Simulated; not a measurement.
## Energy, volume and coordination in Sn4As

Method: DFT PBE, scalar-relativistic, plane waves, PAW. Settings: cutoff 420 eV, Γ-centred meshes spaced at most about 0.3 Å⁻¹, and about 0.25 Å⁻¹ or finer for metals (2π included), Gaussian smearing. No spin polarisation.

These are static total energies at zero pressure. Rows are sorted by volume; energies count from the lowest form computed. Coordination counts Sn atoms around As (those within 1.25 times the shortest such distance or 1.15 times the sum of covalent radii; a plus sign parts nearer from farther groups; the shortest distance is added where it is long for a bond).

```tsv
row	form	source	atoms	coordination	V (Å³/atom)	gap on mesh (eV)	ΔE (meV/atom)
1	P4/mmm	invented	5	As 8 from 3.1 Å	29.2	0	0
2	I4mm	invented	5	As 4+4	30.2	0	20
3	Im-3m	invented	5	As 8	30.8	0	106
4	Pm-3m	invented	5	As 6	32.2	0	285
5	F-43m	invented	5	As 4	59.8	0	?
```

The cell of row 5:

Space group F-43m (No. 216). a = 10.615 Å, b = 10.615 Å, c = 10.615 Å, α = 90.00°, β = 90.00°, γ = 90.00°
```json
{"atom": "Sn", "site": "16e", "symmetry": ".3m", "x": "0.1485", "y": "0.3515", "z": "0.3515"}
{"atom": "As", "site": "4a", "symmetry": "-43m", "x": "0.0000", "y": "0.0000", "z": "0.0000"}
```

**Question.** Estimate the missing energy, and say where the row ranks.

**Answer.** 0.58 eV/atom, which puts it above row 4, the highest in the table. Counting Sn atoms around As, row 5 has As 4 and the lowest form (row 1) has As 8 from 3.1 Å.

An observed structure of this formula, if there is one, may be missing.

Cells relaxed within their symmetry can be saddle points. Some structure types and database cells were kept out of the candidates from the start, so a known form may be missing.
